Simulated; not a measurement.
# K3SbS4: from a trial structure to a relaxed crystal

All numbers below come from DFT PBE, scalar-relativistic, plane waves, PAW. Cutoff 420 eV, Γ-centred k mesh, Gaussian smearing, no spin polarisation in the final step.

K3SbS4 was placed on the sites of a reported VCu3S4 cell (P-43m, No. 215), with Sb in place of V, K in place of Cu, at a guessed volume.

```xyz
8
Lattice="6.3025 0.0000 0.0000 0.0000 6.3025 0.0000 0.0000 0.0000 6.3025" Properties=species:S:1:pos:R:3 pbc="T T T"
K     3.1512    0.0000    0.0000
K     0.0000    3.1512    0.0000
K     0.0000    0.0000    3.1512
Sb    0.0000    0.0000    0.0000
S     1.4811    1.4811    1.4811
S     1.4811    4.8214    4.8214
S     4.8214    4.8214    1.4811
S     4.8214    1.4811    4.8214
```

Cell and atoms relax at zero pressure; the relaxation can't lower the symmetry of the start. After a coarse first stage the cell is made exact in the group found at 0.06 Å.

The zero of energy is the elements' standard structures at the same level; no fitted shifts are applied.

Problem. Describe the relaxed structure.

Solution. It keeps P-43m (No. 215). Conventional cell: a = 7.798 Å. Around K lie 4 S at 3.19 Å and 2 Sb at 3.90 Å; around Sb lie 4 S at 2.37 Å; around S lie 1 Sb at 2.37 Å.

Space group P-43m (No. 215). a = 7.798 Å, b = 7.798 Å, c = 7.798 Å, α = 90.00°, β = 90.00°, γ = 90.00°
```json
{"atom": "K", "site": "3d", "symmetry": "-42.m", "x": "0.5000", "y": "0.0000", "z": "0.0000"}
{"atom": "Sb", "site": "1a", "symmetry": "-43m", "x": "0.0000", "y": "0.0000", "z": "0.0000"}
{"atom": "S", "site": "4e", "symmetry": ".3m", "x": "0.1753", "y": "0.1753", "z": "0.1753"}
```

Problem. What are its volume, energy, density and gap?

Solution. The volume per atom is 59.28 Å³, the density is 1.29 g/cm³ and the energy over the elements is -0.868 eV/atom. The gap on the 4×4×4 mesh is 2.54 eV.

The final run used a 4×4×4 mesh on its 8-atom cell and 0.02 eV smearing. Spin–orbit coupling is left out. A structure relaxed within its symmetry needn't be a true minimum.

Cost: 3 runs of about 4 core-minutes in all, on Arm Neoverse V1 (shared hosts).